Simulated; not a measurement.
Input

```yaml
crystal:
  lattice:
    - [3.7338868638, 0.0, 0.0]
    - [-1.8669434319, 3.2336408789, 0.0]
    - [0.0, 0.0, 6.025808951]
  atoms:
    - { symbol: Dy, position: [0.3333333333, 0.6666666667, 0.25], spin: 4.684 }
    - { symbol: Dy, position: [0.6666666667, 0.3333333333, 0.75], spin: 4.684 }
hamiltonian:
  xc: rpbe
  pseudopotentials:
    kind: paw
    paw:
      Dy: "pseudopotentials/Dy.paw"
basis:
  ecutwfc: 420
  fft_grid_basis: typed
kpoints:
  mp_grid: { grid: [13, 13, 7], shift: [0, 0, 0] }
magnetization:
  spin_polarized: true
scf:
  occupations: { method: fermi_dirac, width: 0.05 }
output:
  stress: true
```

Output

```
Warning: where this run starts from atoms, the 4f shell of Dy (site 0, from 0) starts with a moment of 4.54 μB, by Hund's first rule and in the place of the 4.68 μB that the deck gives it, the electrons of either spin spread evenly over its orbitals. The first iterations hold it so, then one of them chooses the order of the orbitals in the run's own bands; that SCF has its whole band count from the start. From atoms the spins of two such shells start parallel, and a state with them opposed can lie lower; the other sense is tried behind the close alone, where the run goes by scf.lower_state_search: standard or full and nothing bars that. To start from spheres of the given moment, with no order chosen, type scf.initial_density.shell_occupations: []
Warning: where this run starts from atoms, the 4f shell of Dy (site 1, from 0) starts with a moment of 4.54 μB, by Hund's first rule and in the place of the 4.68 μB that the deck gives it, the electrons of either spin spread evenly over its orbitals. The first iterations hold it so, then one of them chooses the order of the orbitals in the run's own bands; that SCF has its whole band count from the start. From atoms the spins of two such shells start parallel, and a state with them opposed can lie lower; the other sense is tried behind the close alone, where the run goes by scf.lower_state_search: standard or full and nothing bars that. To start from spheres of the given moment, with no order chosen, type scf.initial_density.shell_occupations: []
Engine: dft, aarch64-unknown-linux-gnu
Pseudopotentials: kind: paw
Pseudopotential: Dy, paw, valence charge 20, recommended cutoff 420 eV (normal) 
Functional definition: RPBE
  parameter kappa = 0.804
  parameter beta = 0.06672455060314922
  exchange = rpbe_x(kappa = kappa, mu = beta*pi^2/3)
  correlation = pbe_c(beta = beta)
Crystal: 2 atoms, lattice volume = 72.756 Å³
Basis set: ecut = 420 eV, 1413 PW (Γ)
Bands: 30, of which v1, the nominal top of the filled ones, is band 20 counted from 1 (19 counted from 0)
Symmetry: 24 space group operations
Space group: P63/mmc (ITA 194), of the structure as read, at distance tolerance 4.2e-5 Å
Magnetic group: BNS 194.263 (UNI 1493), of the structure as read, at distance tolerance 4.2e-5 Å
k-points: 84 of 1183
Non-local potential: Dy, projectors of the file, l = 0: 3, l = 1: 2, l = 2: 2, l = 3: 3
PAW form: soft (Blöchl's): semilocal exchange-correlation on the pseudo side does not see the compensation charge
PAW frozen core: Dy, regenerated for the run's functional, and the local potential with it (the file was generated under x = pbe(κ = 0.804, μ = 0.2195149727645171), c = pbe(β = 0.06672455060314922))
PAW one-centre angular grid: Dy, 590 points (default); XC on 64 Gauss nodes
Initial density: superposition of atomic densities (chi_scale 0.1, normalization cell)
Initial wavefunctions: pseudopotential atomic-orbital guess
Functional: x = rpbe, c = pbe(β = 0.06672455060314922)
SCF iter   1: F=—  HF=-21233.236246 eV  |F-HF|=—  |Δ(HF+E_count)|=         —  Δρ=2.13e-2 (↑5.51e-3 ↓2.13e-2)  dr2=3.04e-1  dr2_m=8.57e-2  M=9.243 μB ∫|m|=9.250 μB  β_m=0.30  ethr=3.10e-3  ⟨swp⟩=4.6  Hψ=17404  notcnv=0  defer=5
spin=Collinear: Kerker preconditioning applied to the charge; magnetization (m = ρ↑ − ρ↓) channel mixes plain (no charge-response kernel on spin).
SCF iter   2: F=—  HF=-21232.765256 eV  |F-HF|=—  |Δ(HF+E_count)|=   4.71e-1  Δρ=1.53e-2 (↑5.13e-3 ↓1.53e-2)  dr2=1.56e-1  dr2_m=5.36e-2  M=9.252 μB ∫|m|=9.260 μB  β_m=0.65  ethr=7.60e-4  ⟨swp⟩=2.7  Hψ=8304  notcnv=0  defer=6
SCF iter   3: F=—  HF=-21233.025220 eV  |F-HF|=—  |Δ(HF+E_count)|=   2.60e-1  Δρ=1.01e-2 (↑4.65e-3 ↓1.01e-2)  dr2=1.48e-1  dr2_m=5.22e-3  M=9.305 μB ∫|m|=9.334 μB  β_m=0.51  ethr=3.89e-4  ⟨swp⟩=2.6  Hψ=8972  notcnv=0  defer=6
SCF iter   4: F=—  HF=-21232.309247 eV  |F-HF|=—  |Δ(HF+E_count)|=   7.16e-1  Δρ=1.88e-3 (↑1.23e-3 ↓1.88e-3)  dr2=9.60e-3  dr2_m=4.31e-4  M=9.306 μB ∫|m|=9.332 μB  β_m=0.76  ethr=3.70e-4  ⟨swp⟩=3.5  Hψ=10538  notcnv=0  defer=6
...
SCF iter  26: F=—  HF=-21233.432595 eV  |F-HF|=—  |Δ(HF+E_count)|=   2.33e-6  Δρ=9.95e-6 (↑1.73e-6 ↓9.95e-6)  dr2=4.01e-8  dr2_m=1.46e-8  M=9.562 μB ∫|m|=9.564 μB  β_m=0.79  ethr=6.56e-11  ⟨swp⟩=3.2  Hψ=24972  notcnv=0  defer=48
SCF iter  27: F=—  HF=-21233.432598 eV  |F-HF|=—  |Δ(HF+E_count)|=   3.00e-6  Δρ=7.62e-6 (↑1.55e-6 ↓7.62e-6)  dr2=7.06e-9  dr2_m=9.77e-9  M=9.563 μB ∫|m|=9.564 μB  β_m=0.45  ethr=6.56e-11  ⟨swp⟩=3.2  Hψ=25015  notcnv=0  defer=48
SCF iter  28: F=—  HF=-21233.432601 eV  |F-HF|=—  |Δ(HF+E_count)|=   2.32e-6  Δρ=7.43e-6 (↑2.26e-6 ↓7.43e-6)  dr2=3.22e-8  dr2_m=7.24e-9  M=9.563 μB ∫|m|=9.564 μB  β_m=0.36  ethr=1.77e-11  ⟨swp⟩=3.3  Hψ=25958  notcnv=0  defer=48
SCF iter  29: F=—  HF=-21233.432603 eV  |F-HF|=—  |Δ(HF+E_count)|=   2.49e-6  Δρ=5.72e-6 (↑4.32e-6 ↓5.72e-6)  dr2=5.74e-8  dr2_m=3.59e-9  M=9.562 μB ∫|m|=9.564 μB  β_m=0.82  ethr=1.77e-11  ⟨swp⟩=3.5  Hψ=28617  notcnv=0  defer=48
SCF iter  30: F=—  HF=-21233.432605 eV  |F-HF|=—  |Δ(HF+E_count)|=   2.22e-6  Δρ=3.81e-6 (↑1.83e-6 ↓3.81e-6)  dr2=1.14e-8  dr2_m=1.57e-9  M=9.563 μB ∫|m|=9.564 μB  β_m=1.00  ethr=1.77e-11  ⟨swp⟩=3.9  Hψ=30146  notcnv=0  defer=48
SCF iter  31: F=-21233.432605 eV  HF=-21233.432605 eV  |F-HF|=1.14e-7  |Δ(HF+E_count)|=   1.60e-7  Δρ=1.22e-5 (↑1.37e-6 ↓1.22e-5)  dr2=9.27e-8  dr2_m=2.16e-8  M=9.562 μB ∫|m|=9.564 μB  ethr=1.77e-11  ⟨swp⟩=2.9  Hψ=45496  notcnv=0
SCF 2 converged in 31 iterations: F = -21233.432605 eV  dr2 = 9.27e-8
SCF converged after 31 iterations
Magnetization: 9.5624 μB (24.7812 up, 15.2188 down)
Absolute magnetization: 9.5631 μB (∫|ρ↑−ρ↓|, with the PAW one-centre terms)
Spin contamination: 0.0835 ħ² per cell (⟨S²⟩ above its minimum at these occupations)
Per-site moments (μB) at R_I (Å): [(4.683922925318076, 1.5281940384554547), (4.683922925318082, 1.5281940384554547)]
Free energy (F): -21233.432605 eV
Harris-Foulkes:  -21233.432605 eV  (|F-HF|=1.14e-7)
Internal energy: -21233.317869 eV  (E = F + TS)
E sigma→0 (E₀):  -21233.375237 eV
Entropy (-TS):   -0.114736 eV (-57.368 meV/atom)
Fermi energy:    10.648863 eV
--- Per-component energies (eV) ---
  E_band       = -72.664387
  E_kinetic    = 723.021286
  E_local      = -7315.355750  (includes V_loc(G=0)·N_el)
  E_nonlocal   = 1570.036408
  E_hartree    = 3026.076284
  E_xc         = -361.716852
  E_vxc        = -413.780751  (∫ρ·V_xc dr)
  E_paw        = -13854.627674  (= ΣΔE_a)
  E_vpaw       = -688.705129  (= ΣTr[D̂ρ^β])
  E_aug_tail   = -0.000006  (compensation charges beyond the density's cutoff)
  E_ewald      = -5020.466134
  E_core_change = -0.285431  (= ΣΔE_core)
  E_smearing   = -0.114736  (= −TS)
  E_closure    = 0.000000  (closes the sum)
  Σ components = -21233.432605   (vs F -21233.432605, Δ=0.00e0)
--- Stress (GPa, compression-positive) ---
        0.491929      -0.036697       0.000000
       -0.036697       0.534302       0.000000
        0.000000       0.000000       0.108423
  P = ⅓ Tr σ = 0.3782 GPa (3.782 kbar)
--- Band table (eV; the first three rows and the last of 392) ---
  k-point 0 ↑: bands = ["-36.3923", "-36.3606", "-12.5006", "-12.1243", "-12.1242", "-12.0603", "-12.0602", "-12.0445", "5.7791", "7.3168", "7.3293", "7.3602", "7.3611", "7.3959", "7.4001", "7.4080", "7.4147", "8.0347", "8.0451", "8.0520", "8.1025", "8.1170", "8.1288", "8.7037", "11.2573", "12.6523", "12.6631", "12.7337", "13.2192", "13.2299"]
  k-point 1 ↑: bands = ["-36.3908", "-36.3622", "-12.4792", "-12.1212", "-12.1211", "-12.0683", "-12.0635", "-12.0634", "5.9034", "7.3161", "7.3278", "7.3616", "7.3641", "7.3915", "7.4020", "7.4066", "7.4166", "8.0344", "8.0436", "8.0564", "8.1038", "8.1171", "8.1241", "8.5569", "11.2222", "12.5954", "12.6057", "12.6069", "13.1216", "13.1320"]
  k-point 2 ↑: bands = ["-36.3864", "-36.3666", "-12.4184", "-12.1342", "-12.1123", "-12.1122", "-12.0724", "-12.0723", "6.2622", "7.3157", "7.3238", "7.3635", "7.3735", "7.3829", "7.4021", "7.4070", "7.4184", "8.0234", "8.0353", "8.0672", "8.1073", "8.1094", "8.1168", "8.1370", "11.2530", "12.2754", "12.5267", "12.5365", "12.9026", "12.9127"]
  k-point 195 ↓: bands = ["-34.2755", "-34.2729", "-11.0239", "-11.0026", "-10.7120", "-10.6809", "-10.6560", "-10.6268", "9.4103", "9.5992", "10.4811", "10.4883", "10.5547", "10.5721", "10.5878", "10.5914", "11.2971", "11.3280", "11.5863", "11.6032", "11.6687", "11.6785", "11.6836", "11.6889", "11.7223", "11.7431", "12.4980", "12.5224", "14.0488", "14.7064"]
```

Open f shells have many self-consistent states, so the state found may not be the lowest.

Cost: the RPBE equation of state behind this (2 atoms in its input) took 4.7 min on 4 threads (processor not recorded). The program was a development build.
